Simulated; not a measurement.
# BiSb (model cell, started as layered BN type): a soft mode frozen in

Which phase does BiSb (model cell, started as layered BN type) fall into along its unstable mode, and how much energy does it gain?

Method: DFT PBEsol, scalar-relativistic, plane waves, PAW.

The structure was built from a prototype and need not be the compound's stable phase.

### Step 1. The starting structure

Symmetry: P6_3/mmc, No. 194, hexagonal system. Conventional cell: a = 5.302 Å, b = 5.302 Å, c = 6.387 Å, α = 90.00°, β = 90.00°, γ = 120.00°. Nearest to Bi lie 5 Sb at 3.06 to 3.19 Å. Sb has 5 Bi at 3.06 to 3.19 Å nearest. Farther neighbours are not listed.

### Step 2. Response at finite wavevector

The cell comes from relaxations at this level that are not shown. The mesh has a single point along some directions, so zone-edge points there are not solved. Linear response on a 2×2×1 q mesh gives force constants as far as a supercell of that size would.

input.yaml reads:

```yaml
crystal:
  lattice:
    - [5.3020965773, 0.0, 0.0]
    - [-2.6510482886, 4.5917503293, 0.0]
    - [0.0, 0.0, 6.3871077809]
  atoms:
    - { symbol: Bi, position: [0.3333333333, 0.6666666667, 0.25] }
    - { symbol: Bi, position: [0.6666666667, 0.3333333333, 0.75] }
    - { symbol: Sb, position: [0.6666666667, 0.3333333333, 0.25] }
    - { symbol: Sb, position: [0.3333333333, 0.6666666667, 0.75] }
kpoints:
  mp_grid: { grid: [10, 10, 6] }
hamiltonian:
  xc: pbesol
scf:
  occupations: { method: methfessel_paxton, width: 0.15 }
output:
  eigenvalues: true
phonons:
  method: dfpt
  qmesh: [2, 2, 1]
  temperatures: { t_max: 1000, t_step: 50 }
  qpath:
    path:
      - [[0.0, 0.0, 0.0], [0.5, 0.0, 0.0], [0.33333333, 0.33333333, 0.0], [0.0, 0.0, 0.0], [0.0, 0.0, 0.5], [0.5, 0.0, 0.5], [0.33333333, 0.33333333, 0.5], [0.0, 0.0, 0.5]]
      - [[0.5, 0.0, 0.5], [0.5, 0.0, 0.0]]
      - [[0.33333333, 0.33333333, 0.5], [0.33333333, 0.33333333, 0.0]]
    npoints: 10
```

Run with:

```bash
$ dft run input.yaml --threads 4 --pin off --max-ram 7168MiB --backend cpu --events-out ev --progress --plain --runs-dir out
```

Numbers of over 12 decimals in the logs are rounded to 6 here.

Output:

```text
Engine: dft, x86_64-unknown-linux-gnu
Pseudopotentials: kind: paw
Pseudopotential: Bi, paw, valence charge 15, recommended cutoff 420 eV (normal), Bi.paw
Pseudopotential: Sb, paw, valence charge 15, recommended cutoff 420 eV (normal), Sb.paw
Functional definition: PBEsol
  exchange = pbesol_x
  correlation = pbesol_c
Crystal: 4 atoms, lattice volume = 155.500 Å³
Basis set: ecut = 420 eV, 3039 PW (Γ), exchange–correlation on 72×72×96 points (8 copies of the dense FFT grid, shifted against one another)
Bands: 36, of which v1, the nominal top of the filled ones, is band 30 counted from 1 (29 counted from 0)
Symmetry: 24 space group operations
k-points: 56 of 600
Non-local potential: Bi, projectors of the file, l = 0: 2, l = 1: 2, l = 2: 2, l = 3: 2
Non-local potential: Sb, projectors of the file, l = 0: 2, l = 1: 2, l = 2: 2, l = 3: 2
PAW form: soft (Blöchl's): semilocal exchange-correlation on the pseudo side does not see the compensation charge
PAW frozen core: Bi, regenerated for the run's functional, and the local potential with it (the file was generated under x = pbe(κ = 0.804, μ = 0.219515), c = pbe(β = 0.066725))
PAW frozen core: Sb, regenerated for the run's functional, and the local potential with it (the file was generated under x = pbe(κ = 0.804, μ = 0.219515), c = pbe(β = 0.066725))
PAW one-centre angular grid: Bi, 590 points (default); XC on 64 Gauss nodes
PAW one-centre angular grid: Sb, 590 points (default); XC on 64 Gauss nodes
Initial density: superposition of atomic densities (neutral atoms: chi_scale 0, normalization atom), corrected by the library's trained network
Initial wavefunctions: pseudopotential atomic-orbital guess
Functional: x = pbesol(κ = 0.804, μ = 0.123457), c = pbesol(β = 0.046)
SCF iter   1: F=—  HF=-37299.462852 eV  |F-HF|=—  |Δ(HF+E_count)|=         —  Δρ=2.04e-3  dr2=5.60e-3  ethr=1.77e-3  ⟨swp⟩=6.8  Hψ=8448  notcnv=0
preconditioner: auto → LDOS  [metal: Δε(μ)=0.022 eV  Ē_g=7.786 eV  σ=0.150 eV  W_gap=0.12  n_scr=22 (ndim 8)  ℏωp=13.3 eV  f_vac=0.129  D(μ)=2.32/eV (n_scr^D=8)  β→1.0]
SCF iter   2: F=—  HF=-37299.460494 eV  |F-HF|=—  |Δ(HF+E_count)|=   2.36e-3  S|Δr|=    0.00e0  Δρ=5.99e-4  dr2=7.01e-4  ethr=9.33e-6  ⟨swp⟩=2.0  Hψ=4167  notcnv=0
SCF iter   3: F=—  HF=-37299.460292 eV  |F-HF|=—  |Δ(HF+E_count)|=   2.02e-4  S|Δr|=    0.00e0  Δρ=2.64e-4  dr2=1.01e-4  ethr=1.17e-6  ⟨swp⟩=2.0  Hψ=3661  notcnv=0
SCF iter   4: F=—  HF=-37299.460278 eV  |F-HF|=—  |Δ(HF+E_count)|=   1.31e-5  S|Δr|=    0.00e0  Δρ=7.02e-5  dr2=2.11e-5  ethr=1.68e-7  ⟨swp⟩=2.0  Hψ=3662  notcnv=0
SCF iter   5: F=—  HF=-37299.460280 eV  |F-HF|=—  |Δ(HF+E_count)|=   1.86e-6  S|Δr|=    0.00e0  Δρ=2.39e-5  dr2=1.80e-6  ethr=3.52e-8  ⟨swp⟩=2.0  Hψ=2312  notcnv=0
SCF iter   6: F=—  HF=-37299.460287 eV  |F-HF|=—  |Δ(HF+E_count)|=   7.15e-6  S|Δr|=    0.00e0  Δρ=1.88e-6  dr2=1.38e-8  ethr=3.00e-9  ⟨swp⟩=3.0  Hψ=3943  notcnv=0
SCF iter   7: F=—  HF=-37299.460287 eV  |F-HF|=—  |Δ(HF+E_count)|=   1.16e-8  S|Δr|=    0.00e0  Δρ=6.29e-7  dr2=7.65e-10  ethr=2.31e-11  ⟨swp⟩=3.0  Hψ=3880  notcnv=0
SCF iter   8: F=—  HF=-37299.460287 eV  |F-HF|=—  |Δ(HF+E_count)|=  6.40e-10  S|Δr|=    0.00e0  Δρ=2.76e-7  dr2=1.71e-10  ethr=1.28e-12  ⟨swp⟩=2.0  Hψ=3684  notcnv=0
SCF iter   9: F=—  HF=-37299.460287 eV  |F-HF|=—  |Δ(HF+E_count)|=    0.00e0  S|Δr|=    0.00e0  Δρ=7.33e-8  dr2=1.41e-11  ethr=1.00e-12  ⟨swp⟩=2.1  Hψ=2401  notcnv=0
SCF iter  10: F=-37299.460287 eV  HF=-37299.460287 eV  |F-HF|=0.00e0  |Δ(HF+E_count)|=  7.28e-12  S|Δr|=    0.00e0  Δρ=5.61e-9  dr2=5.60e-14  ethr=1.00e-12  ⟨swp⟩=9.1  Hψ=10548  notcnv=0
SCF 1 converged in 10 iterations: F = -37299.460287 eV  dr2 = 5.60e-14
  greatest PAW one-centre occupation: 0.996 electrons in one spin orbital (limit 2), on the Sb atom at site 3 (counted from 0), in its partial waves of l = 2
phonons: the bands overlap, so this run is a metal and interpolates without the dipole-dipole term. If the crystal is really an insulator or semiconductor, its LO-TO splitting is missing
NSCF: frozen V_eff on 56 k-points
WARN: eigensolver did not converge in 8 slots of this pass, the one above among them; of largest residual over every band (k=21): 1 band(s) unlocked (lowest unlocked band 35, counted from 0; max residual 7.03e-5 eV among the unlocked bands, 7.03e-5 eV over every band); of lowest unlocked band (k=2): band 35
NSCF: frozen V_eff on 124 k-points
DFPT response loops at q = (0, 0, 0) (fractional): preconditioner auto → Kerker (q_TF=auto, 2.328 Å⁻¹) (partly filled bands, converged f_vac=0.137); β = 1.00, the filter's whole step (`scf.mixing.beta` (0.50) is not read by the response loops under this deck's `scf.mixing.preconditioner`; to damp them name `kerker` or `kerker_dos`, under which they read `scf.mixing.beta`, and type it under 1.00, their step now; both keys bind the ground state too); Broyden in place of MSR1
NSCF: frozen V_eff on 248 k-points
DFPT response loops at q = (0, -0.5, 0) (fractional): mixed as the last ones told, above
SCF converged after 10 iterations
Stability not checked: this state was not tested for a lower state beside it, because cold or Methfessel-Paxton smearing, or corrected tetrahedra, fill the levels in a way that the test cannot read (fill_not_monotonic; see scf.lower_state_search)
Free energy (F): -37299.460287 eV
Harris-Foulkes:  -37299.460287 eV  (|F-HF|=0.00e0)
Internal energy: -37299.458796 eV  (E = F + TS)
E sigma→0 (E₀):  -37299.459915 eV
Entropy (-TS):   -0.001491 eV (-0.373 meV/atom)
Fermi energy:    7.716007 eV
--- Per-component energies (eV) ---
  E_band       = -689.857190
  E_kinetic    = 1019.511885
  E_local      = -7338.036951  (includes V_loc(G=0)·N_el)
  E_nonlocal   = 1851.539082
  E_hartree    = 2909.618679
  E_xc         = -574.879323
  E_vxc        = -480.555933  (∫ρ·V_xc dr)
  E_paw        = -30017.504771  (= ΣΔE_a)
  E_vpaw       = -1561.551703  (= ΣTr[D̂ρ^β])
  E_aug_tail   = -0.000923  (compensation charges beyond the density's cutoff)
  E_ewald      = -5150.549693
  E_core_change = 0.843218  (= ΣΔE_core)
  E_smearing   = -0.001491  (= −TS)
  E_closure    = -0.000000  (closes the sum)
  Σ components = -37299.460287   (vs F -37299.460287, Δ=0.00e0)
--- Band table (eV; the first three rows and the last of 56) ---
  k-point 0: bands = [... 26 lower, 4.1830, 5.9702, 5.9938, 5.9938, 7.7522, 7.7522, 9.9060, 9.9060, ... 2 higher]
  k-point 1: bands = [... 26 lower, 4.2734, 5.8203, 5.8203, 6.4931, 7.8474, 7.8474, 9.6582, 9.6582, ... 2 higher]
  k-point 2: bands = [... 26 lower, 4.5348, 5.4059, 5.4059, 7.6121, 7.9660, 8.1274, 8.1274, 9.1232, ... 2 higher]
  k-point 55: bands = [... 26 lower, 7.0438, 7.0438, 7.3164, 7.3164, 7.6395, 7.6395, 8.4120, 8.4120, ... 2 higher]
--- Phonons (Γ-DFPT): 4 representative perturbations + reference (Σ response iterations 12) ---
  ASR residual: 6.311e-5 → 0.000e0 eV/Å²; symmetrization residual: 9.585e-5 eV/Å²
  ASR residual per site (eV/Å²): 6.31e-5 6.31e-5 4.98e-5 4.98e-5
  Γ frequencies (cm⁻¹): -81.07 -16.71 -16.71 0.00 0.00 0.00 40.12 94.63 94.63 100.06 118.58 118.58
--- Phonons (arbitrary-q DFPT): 2 irreducible q on the 2×2×1 mesh ---
  q = [0.0000, 0.0000, 0.0000] (star 1, of the zone-centre solve; hermiticity 5.80e-5, symmetrization 2.05e-10): -81.07 -16.71 -16.71 -0.00 -0.00 0.00 40.12 94.63 94.63 100.06 118.58 118.58
  q = [0.0000, -0.5000, 0.0000] (star 3, 6 solved perturbations on 124 of 600 k-point pairs; hermiticity 1.25e-4, symmetrization 2.19e-5): -12.98 24.47 25.62 35.95 53.46 66.41 72.99 73.74 74.08 97.14 104.07 106.92
  sum rule: each row above includes the acoustic sum rule's correction from the zone centre's row sums; it moved no ω² by more than (0.33 cm⁻¹)²
  mesh force constants: q→R imaginary residual 1.15e-17; ASR residual 6.311e-5 → 0.000e0 eV/Å²; symmetrization residual 1.332e-15 eV/Å²
  interpolated dispersion: 93 rows × 12 modes
  density of states and harmonic sums: on the 14×14×10 q-mesh, interpolated from the force constants of a 2×2×1 supercell (no non-analytic term)
  largest difference from the sums on the solved wave vectors: F 4.56e-1 eV, S 5.78e-4 and C_V 1.23e-4 eV/K
  zero-point energy: 0.044439 eV/cell   skipped modes (ω ≤ 0): 161, of them read as no rigid motion or as one in doubt: 158 (8.265e-1 modes/cell left out, lowest -81.07 cm⁻¹)   left out of the sums: 6.90e-2 of the cell's modes: C_V's classical limit lies that fraction below 3 k_B per atom; for a crystal, a wire or a layer, F and S can be off by more, and a phonons.interpolated_qmesh denser along its periods is the remedy for the sampling
```

Elapsed: 99 s, on 4 threads of Intel Xeon 6975P-C (Granite Rapids), shared host; peak memory 2.2 GiB.

This step gave:

```
volume per atom                                               : 38.87 Å³
gap on the k-mesh                                             : 0 eV
sum-rule residual before enforcement                          : 6.31e-5 eV/Å²
point group                                                   : 6/mmm
highest optical mode at the zone centre (no LO-TO term)       : 118.6 cm⁻¹
lowest optical zone-centre mode                               : -81.07 cm⁻¹
lowest mode on the q mesh (acoustic modes at Γ apart)         : -81.07 cm⁻¹
highest frequency at a solved wavevector (no LO-TO term at Γ) : 118.6 cm⁻¹
```

Frequencies (cm⁻¹) solved at each irreducible wavevector; negative means imaginary. Frequencies by wavevector, by row:

```csv
q in reciprocal lattice units,star,mode 1,mode 2,mode 3,mode 4,mode 10,mode 11,mode 12
0 0 0,1,-81.1,-16.7,-16.7,0,100.1,118.6,118.6
0 -0.5 0,3,-13,24.5,25.6,36,97.1,104.1,106.9
```

Symmetry leaves 2 wavevectors to solve. The lowest mode among them, the acoustic zeros apart, lies at Γ and is imaginary, 81.1i cm⁻¹, so the energy falls along it.

### Step 3. The mode frozen in, largest atomic shift 0 Å

The mode followed lies at Γ with frequency 16.7i cm⁻¹ and is 2-fold degenerate, one of the unstable modes though not the softest. At small amplitude the distorted cell has space group no. 11 by a symmetry search on the positions. The undistorted cell that holds it gives the zero of energy on the same k mesh.

input.yaml, the sections that differ from step 2:

```yaml
output:
  forces: true
  stress: true
  eigenvalues: true
# crystal, kpoints, hamiltonian, scf: as in step 2
# phonons: removed
```

Output:

```text
[...]
Crystal: 4 atoms, lattice volume = 155.500 Å³
Basis set: ecut = 420 eV, 3039 PW (Γ), exchange–correlation on 72×72×90 points (8 copies of the dense FFT grid, shifted against one another)
Bands: 36, of which v1, the nominal top of the filled ones, is band 30 counted from 1 (29 counted from 0)
Symmetry: 24 space group operations
[...]
k-points: 56 of 600
[...]
k-point 0: bands = [... 26 lower, 4.1830, 5.9701, 5.9938, 5.9938, 7.7522, 7.7522, 9.9060, 9.9060, ... 2 higher]
  k-point 1: bands = [... 26 lower, 4.2733, 5.8202, 5.8202, 6.4930, 7.8474, 7.8474, 9.6581, 9.6581, ... 2 higher]
  k-point 2: bands = [... 26 lower, 4.5347, 5.4058, 5.4058, 7.6120, 7.9659, 8.1274, 8.1274, 9.1231, ... 2 higher]
  k-point 55: bands = [... 26 lower, 7.0438, 7.0438, 7.3163, 7.3163, 7.6395, 7.6395, 8.4119, 8.4119, ... 2 higher]
[key lines of the parts left out:]
SCF converged after 6 iterations
Free energy (F): -37299.460287 eV
Fermi energy:    7.715947 eV
P = ⅓ Tr σ = 0.0013 GPa (0.013 kbar)
```

It took 2.4 s on 4 threads; peak memory 0.66 GiB; 8.4 s of CPU time.

Numbers from this step:

* pressure: 0.001336 GPa
* energy from the undistorted cell: 0 meV/atom

The run ends at a pressure of 0.00 GPa.

### Step 4. The mode frozen in, largest atomic shift 0.14 Å

The atoms are moved along the unstable eigenvector, the largest shift by 0.14 Å, with the cell fixed.

input.yaml, the sections that differ from step 3:

```yaml
crystal:
  lattice:
    - [5.3020965773, 0.0, 0.0]
    - [-2.6510482886, 4.5917503293, 0.0]
    - [0.0, 0.0, 6.3871077809]
  atoms:
    - { symbol: Bi, position: [0.3624590283, 0.6774567353, 0.25] }
    - { symbol: Bi, position: [0.6375409717, 0.3225432647, 0.75] }
    - { symbol: Sb, position: [0.696820689, 0.344504362, 0.25] }
    - { symbol: Sb, position: [0.303179311, 0.655495638, 0.75] }
# kpoints, hamiltonian, scf, output: as in step 3
```

Output:

```text
[...]
Crystal: 4 atoms, lattice volume = 155.500 Å³
Basis set: ecut = 420 eV, 3039 PW (Γ), exchange–correlation on 72×72×90 points (8 copies of the dense FFT grid, shifted against one another)
Bands: 36, of which v1, the nominal top of the filled ones, is band 30 counted from 1 (29 counted from 0)
Symmetry: 4 space group operations
[...]
k-points: 208 of 600
[...]
k-point 0: bands = [... 26 lower, 4.2420, 5.9333, 5.9725, 6.0482, 7.7905, 7.8060, 9.8022, 9.8673, ... 2 higher]
  k-point 1: bands = [... 26 lower, 4.2986, 5.7629, 5.8086, 6.5756, 7.8722, 7.8952, 9.4683, 9.6206, ... 2 higher]
  k-point 2: bands = [... 26 lower, 4.5481, 5.3562, 5.4084, 7.6156, 7.9852, 8.1281, 8.1656, 9.0917, ... 2 higher]
  k-point 207: bands = [... 26 lower, 5.7295, 5.7295, 6.7848, 6.7848, 7.8609, 7.8609, 10.0900, 10.0900, ... 2 higher]
[key lines of the parts left out:]
SCF converged after 7 iterations
Free energy (F): -37299.463170 eV
Fermi energy:    7.740980 eV
P = ⅓ Tr σ = -0.0980 GPa (-0.980 kbar)
```

It took 8.4 s on 4 threads; peak memory 1.1 GiB.

Numbers from this step:

```yaml
pressure: -0.09799 GPa
energy_from_the_undistorted_cell: -0.821 meV/atom
```

The energy, extrapolated to zero smearing, is -0.82 meV/atom against the undistorted cell.

The run ends at a pressure of -0.10 GPa, with forces up to 0.010 eV/Å.

### Step 5. Energy along the mode, all amplitudes (two of the runs are shown above)

An imaginary frequency means negative curvature, so the energy should fall and then rise again as anharmonic terms take over.

This step gave:

```
depth at the lowest point sampled  : 0.821 meV/atom
largest atomic shift at that point : 0.14 Å
```

Table of energy from the parent by largest shift of an atom, one sign:

```csv
"largest shift of an atom, one sign (Å)",energy from the parent (meV/atom)
0.000,0
0.040,-0.138
0.080,-0.458
0.140,-0.821
0.220,-0.095
0.320,4.69
```

Displacement at unit largest shift by atom:

```csv
atom,x (Å),y (Å),z (Å),size
Bi1,0.899,0.354,0.000,0.966
Bi2,-0.899,-0.354,0.000,0.966
Sb3,0.930,0.366,0.000,0.999
Sb4,-0.930,-0.366,0.000,0.999
```

The lowest of the steps tried is at 0.14 Å, 0.821 meV/atom below the parent; the bottom of the well need not coincide with a step.

[end of part 1 of 3]

[Logs are printed without paths, hosts, clocks, repeated set-up lines and the standing remarks that a program may print on its own settings, such as how far it seeks lower states.]

[Hosts, paths, dates, database ids (printed as entryN), source tags and the programs' standing remarks are cut or masked in the printed files.]
